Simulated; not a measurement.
## BaFBr (Janus 2H monolayer): the band gap by level of theory

All numbers come from an electronic-structure code. No magnetic order and no zero-point or thermal motion; the cell was built from a prototype and may be hypothetical.

A free-standing Janus 2H monolayer of BaFBr, relaxed with r2SCAN. In-plane lattice: a = 4.224 Å, b = 4.224 Å, γ = 120.0°; thickness between the outer nuclei 3.13 Å. Around Ba lie 3 F at 2.67 Å and 3 Br at 3.18 Å; around F lie 3 Ba at 2.67 Å and 1 Br at 3.13 Å; around Br lie 1 F at 3.13 Å and 3 Ba at 3.18 Å.

```cif
data_structure
_symmetry_space_group_name_H-M 'P 1'
_symmetry_Int_Tables_number 1
_cell_length_a 4.2245
_cell_length_b 4.2245
_cell_length_c 31.2375
_cell_angle_alpha 90.000
_cell_angle_beta 90.000
_cell_angle_gamma 120.000
_cell_volume 482.78
loop_
_atom_site_label
_atom_site_type_symbol
_atom_site_fract_x
_atom_site_fract_y
_atom_site_fract_z
_atom_site_occupancy
Ba1 Ba 0.33333 0.66667 0.29842 1
F1 F 0.66667 0.33333 0.33308 1
Br1 Br 0.66667 0.33333 0.23285 1
```
The sheet repeats along a and b alone.

Relaxed lattice by functional, symmetry kept:
```
functional   k mesh  a (Å)  thickness (Å)
       PBE  12×12×1  4.248           3.14
    r2SCAN    6×6×1  4.224           3.13
    PBEsol    6×6×1  4.168           3.10
       LDA    6×6×1  4.098           3.07
     HSE06    6×6×1  4.233           3.12
```

Gaps on the r2SCAN cell, each the least over its mesh and the special points:
```
       level       k mesh  gap (eV)    kind  edges  least direct gap (eV)        rough cost
         LDA      12×12×1      3.68  direct      Γ                   3.68   21 core-seconds
         PBE      12×12×1      3.90  direct      Γ                   3.90   29 core-seconds
     PBE+SOC      12×12×1      3.75  direct      Γ                   3.75  2.1 core-minutes
      r2SCAN      12×12×1      4.38  direct      Γ                   4.38   50 core-seconds
       HSE06        6×6×1      4.93  direct      Γ                   4.93    9 core-minutes
   HSE06+SOC        6×6×1      4.77  direct      Γ                   4.77   40 core-minutes
        PBE0        6×6×1      5.64  direct      Γ                   5.64   10 core-minutes
     LC-ωPBE  6×6×1 alone      9.14  direct      Γ                   9.14   17 core-minutes
Hartree-Fock        6×6×1      9.02  direct      Γ                   9.02   14 core-minutes
```
PBE: smearing of 0.02 eV; the others have fixed occupations.
Wave cutoffs: 420 eV, 500 eV (r2SCAN).
A mesh marked alone had no extra points solved.
Costs come from shared machines and give only the order; PBE's includes the band path. The runs had 4 threads of Arm Neoverse V2, on a shared host.

HSE06 gives a direct gap of 4.93 eV at Γ. Spin-orbit coupling changes the PBE gap by -0.153 eV, to 3.75 eV. Spin-orbit coupling changes the HSE06 gap by -0.166 eV, to 4.77 eV.

r2SCAN covers 47 % of the step from PBE to HSE06, while HSE06 needs about 11 times r2SCAN's rough cost (on a coarser mesh). Spin-orbit coupling moves the least or the direct gap by up to 0.17 eV, so it has to be included where a tenth of an eV counts. All these functionals give a gap of the same kind, direct.

Only the levels marked +SOC include spin-orbit coupling.

For some runs the program warns that the potential is rough where the density is thin, which bears on empty states near the vacuum.
